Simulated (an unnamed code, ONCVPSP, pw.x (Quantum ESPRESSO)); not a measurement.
# pw.x on fcc Pa: one setting changed

Potential: optimised norm-conserving Vanderbilt (ONCV), ONCVPSP 4.0.1.1 (patched build), PBE; core [Xe] 4f14, reference 5d10 5f2 6s2 6p6 6d1 7s2; waves: 6s+7s: rc 2.85 bohr, ncon 5, nbas 9, qcut 4.5 1/bohr, 2 projectors; 6p: rc 2.35 bohr, ncon 4, nbas 8, qcut 5 1/bohr, 2 projectors, debl 3.3 Ha; 5d+6d: rc 1.75 bohr, ncon 3, nbas 7, qcut 9.3 1/bohr, 2 projectors; 5f: rc 1.75 bohr, ncon 3, nbas 8, qcut 11.1 1/bohr, 2 projectors, debl 2.7 Ha; local part: polynomial inside 1.70 bohr (lpopt 3, dvloc0 0 Ha); core correction: Teter function, fcfact 2.5, rcfact 1.55.

The reference run (k-mesh 12³, cutoffs 110/440 Ry, Fermi–Dirac 0.01 Ry, mixing_beta 0.4, conv_thr 1e-9, no spin) gives 0.87 GPa at 25.207 Å³/atom, where all-electron LAPW gives 0.66 GPa. This run, with its own iteration cap, changes degauss to 0.005.

```
&control
  calculation='scf', prefix='x', pseudo_dir='./', outdir='./tmp', tstress=.true., disk_io='none'
/
&system
  ibrav=0, nat=1, ntyp=1, ecutwfc=110, ecutrho=440, nbnd=20,
  occupations='smearing', smearing='fd', degauss=0.005
/
&electrons
  conv_thr=1e-09, mixing_beta=0.4, electron_maxstep=50
/
ATOMIC_SPECIES
Pa 1.0 Pa.UPF
CELL_PARAMETERS angstrom
  0.00000000 2.32718221 2.32718221
  2.32718221 0.00000000 2.32718221
  2.32718221 2.32718221 0.00000000
ATOMIC_POSITIONS crystal
Pa 0.0000 0.0000 0.0000
K_POINTS automatic
12 12 12 0 0 0
```

```bash
pw.x < Pa.scf.in > Pa.scf.out
```

Task: How does the run end?

Result: It converges in 11 iterations; the free energy moves by +37.8 meV/atom and the pressure by -0.25 GPa. In a metal, with Fermi–Dirac smearing, F lies below its zero-width value by a term in the square of the width.

```
Message from routine setup:
     using ibrav=0 with symmetry is DISCOURAGED, use correct ibrav instead
     lattice parameter (alat)  =       6.2193  a.u.
     unit-cell volume          =     170.1053 (a.u.)^3
     number of electrons       =        23.00
     number of Kohn-Sham states=           20
     kinetic-energy cutoff     =     110.0000  Ry
     charge density cutoff     =     440.0000  Ry
     scf convergence threshold =      1.0E-09
     Exchange-correlation= PBE
     number of k points=    72  Fermi-Dirac smearing, width (Ry)=  0.0050
     iteration #  1     ecut=   110.00 Ry     beta= 0.40
     total energy              =    -410.32766990 Ry
     estimated scf accuracy    <       0.42568632 Ry
     iteration #  2     ecut=   110.00 Ry     beta= 0.40
     total energy              =    -410.40715768 Ry
     estimated scf accuracy    <       0.00255787 Ry
     iteration #  3     ecut=   110.00 Ry     beta= 0.40
     total energy              =    -410.40712045 Ry
     estimated scf accuracy    <       0.00088033 Ry
     [... 5 iterations left out ...]
     iteration #  9     ecut=   110.00 Ry     beta= 0.40
     total energy              =    -410.40725497 Ry
     estimated scf accuracy    <          4.8E-09 Ry
     iteration # 10     ecut=   110.00 Ry     beta= 0.40
     total energy              =    -410.40725497 Ry
     estimated scf accuracy    <          4.5E-09 Ry
     iteration # 11     ecut=   110.00 Ry     beta= 0.40
     the Fermi energy is    23.5483 ev
!    total energy              =    -410.40725497 Ry
     estimated scf accuracy    <          1.3E-11 Ry
     smearing contrib. (-TS)   =      -0.00162679 Ry
     The total energy is F=E-TS. E is the sum of the following terms:
     one-electron contribution =    -163.25235560 Ry
     hartree contribution      =      83.35550390 Ry
     xc contribution           =     -54.75422059 Ry
     ewald contribution        =    -275.75455589 Ry
     convergence has been achieved in  11 iterations
          total   stress  (Ry/bohr**3)                   (kbar)     P=        6.26
     Message from routine punch:
     Nothing written, as per user request (disk_io='none')
```

The run took about 3.3 min on one core of a shared host (Neoverse-N1, 64 threads, 124 GiB, load 51).

The version of Quantum ESPRESSO was 7.5.
